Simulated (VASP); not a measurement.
SmS, 4 atoms in the cell. It takes space group F-43m (No. 216, cubic). The conventional cell has a = 6.599 Å, b = 6.599 Å, c = 6.599 Å, α = 90.00°, β = 90.00°, γ = 90.00°. Sm (site symmetry -43m) is surrounded by 4 S at 2.86 Å. S (site symmetry -43m) has 4 Sm at 2.86 Å as nearest neighbours. Measurements of this composition are mostly on another form, of space group No. 225.

| Item | Value |
| --- | --- |
| Program | VASP 6.6.1 |
| Task | single point |
| Functional | PBE |
| Potentials or basis | VASP PAW PBE potentials, release 64 (Sm, S) |
| Cutoff | 520 eV |
| k mesh | 5 × 5 × 5 |
| Occupations | fermi-dirac, width 0.05 eV |
| Spin | collinear spin, ferromagnetic start |
| Starting moments | [6.5, 6.5, 0.0, 0.0] μB |
| Supercell matrix | [1, 0, 0, 0, 1, 0, 0, 0, 2] |
| Further INCAR settings | ALGO = Normal; EDIFF = 1e-06; NBANDS = 34 |

Potentials or basis: VASP PAW PBE potentials, release 64 (Sm, S).

Run with:

```sh
$ cat potpaw_PBE.64/Sm/POTCAR potpaw_PBE.64/S/POTCAR > POTCAR
$ mpirun -np 1 vasp_std > vasp.out
```

Hardware: 1 thread of Intel(R) Xeon(R) 6975P-C (Granite Rapids), on a shared host.

How long does it take, and how much memory?

Wall time 5.2 min on 1 thread of Intel(R) Xeon(R) 6975P-C (Granite Rapids), with other jobs on the host, peak memory 0.42 GiB. Counts: scf iterations 32, k points 19.
